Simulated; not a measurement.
# Electrostatic potentials at the Ti nuclei in Ti5Ge3 at a changed volume

Cell: an entry of the Crystallography Open Database (COD), relaxed with PBE at fixed cell and then changed (volume scaled by 0.94, ions relaxed).

Space group P6_3/mcm (No. 193); a = 7.3831, c = 5.1164 Å, γ = 120.00°.

| site | Wyckoff | site symmetry | x | y | z |
| --- | --- | --- | --- | --- | --- |
| Ti1 | 4d | 3.2 | 0.3333 | 0.6667 | 0.0000 |
| Ti5 | 6g | m2m | 0.2468 | 0.0000 | 0.2500 |
| Ge | 6g | m2m | 0.6086 | 0.0000 | 0.2500 |

One atom of each set is listed.

Method: Kohn–Sham DFT, PBE, plane waves and PAW, scalar-relativistic, 420 eV cutoff, Γ-centred 6×6×7 k-points, Fermi–Dirac smearing 0.05 eV.

The potential at a nucleus is that of all electrons and the other nuclei. A higher potential binds the core electrons more strongly, so differences between sites of one element are the initial-state part of core-level shifts.

Question: Rank the Ti sites by the potential at the nucleus, lowest first, and give each against the lowest.
A. Ti5: 5 Ge at 2.53–2.77 Å, 10 Ti at 3.11–3.16 Å
B. Ti1: 8 Ti at 2.56–3.11 Å, 6 Ge at 2.61 Å

Answer: B (0.00 V), A (0.75 V).

At this changed cell the PBE pressure is 11 GPa.

Time and hardware: the run behind this (16 atoms in its input) needed 35 s of wall time on 4 threads of Intel Xeon Platinum 8375C (Ice Lake), with a peak memory of 1.5 GiB. Launch command: `dft run input.yaml --threads 4 --pin off --max-ram 8192MiB --backend cpu --events-out ev --progress --plain --runs-dir out`. The host was shared, and the program was a development build.
